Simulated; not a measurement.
Computed with DFT PBE, scalar-relativistic, plane waves, PAW. All cells share a 420 eV cutoff and Γ-centred k meshes spaced at most about 0.3 Å⁻¹ (2π included). No spin polarisation.

Each guess is relaxed in cell and atoms at zero pressure, on a coarse mesh first where it starts far from rest and then on a converged one. The steps can't lower the symmetry of the start, but it can rise. Energies are static (0 K, no zero-point motion).

Two unrelaxed guesses for SiGe5C6:

Guess 1.

```
CELL_PARAMETERS angstrom
3.53599 0.00000 0.00000
-1.76799 3.06226 0.00000
0.00000 0.00000 17.40866
ATOMIC_POSITIONS crystal
Si 0.66667 0.33333 0.50000
Ge 0.33333 0.66667 0.00000
Ge 0.33333 0.66667 0.33333
Ge 0.33333 0.66667 0.66667
Ge 0.66667 0.33333 0.16667
Ge 0.66667 0.33333 0.83333
C 0.33333 0.66667 0.12833
C 0.33333 0.66667 0.46167
C 0.33333 0.66667 0.79500
C 0.66667 0.33333 0.29500
C 0.66667 0.33333 0.62833
C 0.66667 0.33333 0.96167
```

Guess 2.

```
CELL_PARAMETERS angstrom
2.50445 -7.51334 0.00000
2.50445 7.51334 0.00000
0.00000 0.00000 5.00890
ATOMIC_POSITIONS crystal
Si 0.00000 0.00000 0.50000
Ge 0.83333 0.16667 0.00000
Ge 0.50000 0.50000 0.00000
Ge 0.66667 0.33333 0.50000
Ge 0.16667 0.83333 0.00000
Ge 0.33333 0.66667 0.50000
C 0.16667 0.33333 0.75000
C 0.83333 0.66667 0.75000
C 0.00000 0.50000 0.25000
C 0.50000 0.00000 0.75000
C 0.66667 0.83333 0.25000
C 0.33333 0.16667 0.25000
```

Question: Where do they end, and which end is lower?

Answer: Guess 2 ends lower, by 11 meV/atom. Guess 1: P3m1 at 15.7 Å³/atom → P3m1 at 11.9 Å³/atom; Guess 2: C222 at 15.7 Å³/atom → C222 at 11.9 Å³/atom. Counting C atoms around Ge and Si (those within 1.25 times the shortest such distance or 1.15 times the sum of covalent radii), the end of guess 1 and the end of guess 2 both have Si 4, Ge 4. End of guess 1. Conventional cell: a = 3.222 Å, c = 15.908 Å. Si has 4 C at 1.90–1.95 Å; Ge on its first site has 4 C at 1.98–2.00 Å; around C on its first site lie 4 Ge at 1.98–2.00 Å; 9 more sites not described. End of guess 2. Conventional cell: a = 4.569 Å, b = 13.702 Å, c = 4.569 Å. Around Si lie 4 C at 1.91 Å; Ge on a site of symmetry 2 is surrounded by 4 C at 1.98–1.99 Å; around C on a site of symmetry 1 lie 1 Si at 1.91 Å and 3 Ge at 1.99–2.00 Å; 3 more sites not described.

Ends held by symmetry can be saddle points. Even the lowest of the cells shown lies +0.34 eV/atom against the elements. Some types were kept out of the candidates beforehand, so the set may lack a known form.
